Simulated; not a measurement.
The calculation used DFT PBE, scalar-relativistic, plane waves, PAW. Plane waves to 420 eV, a 10×10×10 mesh through Γ for the 5-atom cell and 0.02 eV Gaussian smearing; no spin polarisation.

Energies over the elements count from the elements' standard structures at the same level (O₂ as a molecule), with no fitted energy shifts.

Task: Give a relaxed trial structure of an orthorhombic semiconductor made of Ga and O, with a gap near 1.6 eV, a formation energy near −1.75 eV/atom and about 15 Å³ per atom, in a cell of 5 atoms.

Result: Ga2O3, space group Imm2 (No. 44). Around Ga lie 4 O at 1.78–1.92 Å; O on a site of symmetry m has 3 Ga at 1.89–1.92 Å; around O on a site of symmetry mm2 lie 2 Ga at 1.78 Å.

```xyz
5
Lattice="-1.5817 5.0003 2.3739 1.5817 -5.0003 2.3739 1.5817 5.0003 -2.3739" Properties=species:S:1:pos:R:3 pbc="T T T"
Ga    0.0000    6.6399    0.0086
Ga    0.0000    3.3606    0.0086
O     0.0000    2.1097    3.3063
O     1.5817    2.8905    0.9324
O     1.5817    0.0000    1.6789
```

* Volume per atom: 15.02 Å³
* Density: 4.14 g/cm³
* Formation energy: −1.747 eV/atom
* Gap on the 10×10×10 mesh of the 5-atom cell: 1.62 eV

The cell was found from a structure generator's guess, not taken from experiment. Other answers may fit too; this one was computed.

Kohn–Sham gaps at this level usually fall short of measured ones. A later test with randomly moved atoms came back to the same energy, though modes that don't fit the test's cell weren't probed.

Wall times with 5 atoms in the input, where recorded: PBE single point, 9.7 s; PBE cell relaxation, 89 s. They ran on one thread of Intel Xeon Platinum 8259CL (Skylake/Cascade Lake). Launch command: `dft run input.yaml --threads 1 --pin off --max-ram 3072MiB --backend cpu --events-out ev --progress --plain --runs-dir out`. The times give a sense of scale, and aren't a controlled comparison. The hosts were shared, and the program was a development build.
